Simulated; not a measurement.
Ribbons are cut from the relaxed ZnSe monolayer (P3m1, bond 2.34 Å, gap on the mesh 1.92 eV); N counts dimer lines (armchair) or zigzag chains, and the edge energy is per length, the mean of both edges over the sheet. Caps count from half an H2 molecule.

Computed with DFT PBEsol, scalar-relativistic, plane waves, PAW.

Cutoff 420 eV, Gaussian smearing of 0.05 eV, energies at zero smearing, symmetry of each start kept, no spin polarisation.

| start | atoms | k mesh | edge energy (eV/Å) | period (Å) | gap on the mesh (eV) | highest filled level or Fermi level under vacuum (eV) |
| --- | --- | --- | --- | --- | --- | --- |
| armchair, N = 7 with H caps* | 18 | 1×1×5 | 0.097 | 5.137 | 2.90 | 5.97 |
| armchair, N = 4 with H caps | 12 | 1×1×5 | 0.124 | 6.411 | 3.43 | 5.94 |

* ends far from its start.

An odd mesh misses points on the zone edge, so a gap read on it can be too wide.

Cost: 2 runs of about 21 core-minutes in all, on AMD EPYC 9R45 (Zen 5) (shared hosts).